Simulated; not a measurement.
Computed with an electronic-structure code, DFT PBE, scalar-relativistic, plane waves, PAW. All cells share a 420 eV cutoff and Γ-centred k meshes spaced at most about 0.3 Å⁻¹ (about 0.25 or finer for metals, 2π included). No spin polarisation.

All energies are static (0 K, no zero-point motion).

Two forms of SrPd5 were relaxed alike.

A.

```yaml
crystal:
  lattice:
    - [2.60557, 1.50433, 5.32214]
    - [-2.60557, 1.50433, 5.32214]
    - [0.00000, -3.00865, 5.32214]
  atoms:
    - { symbol: Sr, position: [0.00000, 0.00000, 0.00000] }
    - { symbol: Pd, position: [0.00000, 0.00000, 0.50000] }
    - { symbol: Pd, position: [0.50000, 0.00000, 0.00000] }
    - { symbol: Pd, position: [0.00000, 0.50000, 0.00000] }
    - { symbol: Pd, position: [0.58242, 0.58242, 0.58242] }
    - { symbol: Pd, position: [0.41758, 0.41758, 0.41758] }
```

B.

```yaml
crystal:
  lattice:
    - [0.00000, 3.81422, 3.81422]
    - [3.81422, 0.00000, 3.81422]
    - [3.81422, 3.81422, 0.00000]
  atoms:
    - { symbol: Sr, position: [0.25000, 0.25000, 0.25000] }
    - { symbol: Pd, position: [0.87437, 0.87437, 0.87437] }
    - { symbol: Pd, position: [0.87437, 0.87437, 0.37690] }
    - { symbol: Pd, position: [0.87437, 0.37690, 0.87437] }
    - { symbol: Pd, position: [0.37690, 0.87437, 0.87437] }
    - { symbol: Pd, position: [0.50000, 0.50000, 0.50000] }
```

Question: Which would you expect to be lower, and how large is the difference?

Answer: B is lower, by 221 meV/atom. A has space group R-3m (No. 166), 20.9 Å³/atom and no gap on its mesh; B has space group F-43m (No. 216), 18.5 Å³/atom and no gap. Counting all near atoms (those within 1.25 times the shortest distance at each site; a plus sign parts nearer from farther groups; a slash parts the counts of unlike sites), A has Sr 12, Pd 1+6/4+6 and B has Sr 16, Pd 6+6/16. The denser one is the lower, and pressure would at first widen the difference. Both come from invented guesses. The lowest form computed isn't among them: it has the CaCu5 type, space group P6/mmm (No. 191), 19.1 Å³/atom, is reached from a cell as deposited in COD and lies 106 meV/atom below the best shown.

Cells relaxed within their symmetry can be saddle points. Some structure types and database cells were kept out of the candidates from the start, so a known form may be missing.
